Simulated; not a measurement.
# BeBr$_{2}$: frozen-core PAW against all-electron methods

```xyz
3
Lattice="3.5091 0.0000 0.0000 -1.7545 3.0390 0.0000 0.0000 0.0000 6.9953" Properties=species:S:1:pos:R:3 pbc="T T T"
Be    0.0000    0.0000    0.0000
Br    0.0000    2.0260    1.3681
Br    1.7545    1.0130    5.6273
```

Atom numbers follow the list: Be1, Br2, Br3.

The structure comes from a relaxation in the same program, started in the CdI2 type, and has space group P-3m1. Whether it is a known phase or the ground state wasn't checked.

Levels of theory: DFT, PBE, PAW with the program's default frozen-core files, scalar-relativistic; DFT, PBE, all-electron LAPW, scalar-relativistic.

For PAW: a Γ-centred 13×13×7 k mesh, Fermi–Dirac smearing of 0.08 eV, cutoff 420 eV, no spin polarisation. LAPW targets a basis error of 1 meV/atom. The runs share mesh, smearing and spin set-up. Plane-wave (PAW) pressures include the program's estimate of the Pulay term.

Stress and pressure are positive in compression.

Levels count from the top of the valence band.

PAW results:

| quantity | PAW |
| --- | --- |
| pressure (GPa) | 0.02 |
| band gap (eV) | 4.297 |
| highest filled level at A (eV) | -0.149 |
| lowest empty level at A (eV) | 5.162 |
| highest filled level at K (eV) | -0.980 |
| lowest empty level at K (eV) | 5.305 |
| highest filled level at H (eV) | -0.826 |
| lowest empty level at H (eV) | 5.654 |

Q: What does LAPW (all electrons) give for the same quantities?

A: 
| quantity | LAPW |
| --- | --- |
| pressure (GPa) | 0.02 |
| band gap (eV) | 4.302 |
| highest filled level at A (eV) | -0.148 |
| lowest empty level at A (eV) | 5.163 |
| highest filled level at K (eV) | -0.981 |
| lowest empty level at K (eV) | 5.308 |
| highest filled level at H (eV) | -0.827 |
| lowest empty level at H (eV) | 5.657 |

Run times: of two timed runs behind this (inputs of 3 atoms), the shorter needed 23 s of wall time and the longer 47 s, on one thread of Arm Neoverse V2. Launch command: `dft run input.yaml --threads 1 --pin off --max-ram 3072MiB --backend cpu --events-out ev --progress --plain --runs-dir out`. The hosts were shared, and the program was a development build.
